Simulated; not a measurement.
The system is BAs.

```
B As
1.0
     2.12755    0.00000    0.00000
     0.00000    3.17406    0.00000
     0.00000    0.00000    4.95098
B As
1 1
Cartesian
  0.0000 1.5870 0.0000
  1.0638 1.5870 2.4755
```

The cell was built by a generator and needn't be a form met in nature.

- Program: an electronic-structure code
- Task: relaxation of cell and atoms
- Functional: revPBE
- Dispersion: D4
- Potentials or basis: built-in PAW
- Cutoff: 420 eV (not typed: the program's choice for these potentials)
- k mesh: 12 × 8 × 6
- Occupations: fermi-dirac, width 0.05 eV
- Spin: no spin polarisation

At the start: volume 16.72 Å³/atom.

Q: How do energy, volume and symmetry change on relaxing?

A: It ends after 21 steps and the volume is 13.96 Å³/atom (-16.5 %); space group Pmmm (No. 47, to 0.05 Å).

The path:
```csv
step,energy change (eV),largest force (eV/Å),volume (Å³)
1,0.0000,0.0000,33.43
2,-0.4390,0.0000,31.71
3,-0.8330,0.0000,30.46
4,-1.1034,0.0000,29.42
5,-1.4090,0.0000,27.83
6,-1.5956,0.0000,26.75
7,-1.6067,0.0000,27.14
8,-1.6106,0.0000,27.20
9,-1.6127,0.0000,27.35
10,-1.6157,0.0000,27.50
11,-1.6209,0.0000,27.66
12,-1.6232,0.0000,27.71
13,-1.6234,0.0000,27.67
14,-1.6234,0.0000,27.66
15,-1.6234,0.0000,27.66
16,-1.6501,0.0000,27.66
17,-1.6536,0.0000,27.82
18,-1.6543,0.0000,27.92
19,-1.6543,0.0000,27.91
20,-1.6543,0.0000,27.91
21,-1.6545,0.0000,27.91
```

Final structure:
```
CELL_PARAMETERS angstrom
2.72252 0.00000 0.00000
0.00000 2.40326 0.00000
0.00000 0.00000 4.26633
ATOMIC_POSITIONS crystal
B 0.00000 0.50000 0.00000
As 0.50000 0.50000 0.50000
```

Caveat: the volume moved by over 15 %; the plane-wave basis is chosen anew once the cell has moved, so the energies of steps on either side of that aren't comparable; the PAW data sets come from PBE, with cores solved anew for the run's functional, which leaves a small shift of forces and pressure.

Time and hardware: the revPBE+D4 cell relaxation behind this (2 atoms in its input) took 58 s of wall time on 2 threads of Arm Neoverse V1, with a peak memory of 0.36 GiB. The command was `dft run input.yaml --threads 2 --pin off --max-ram 5632MiB --backend cpu --events-out ev --progress --plain --runs-dir out`. The host was shared with other jobs. The program was a development build.
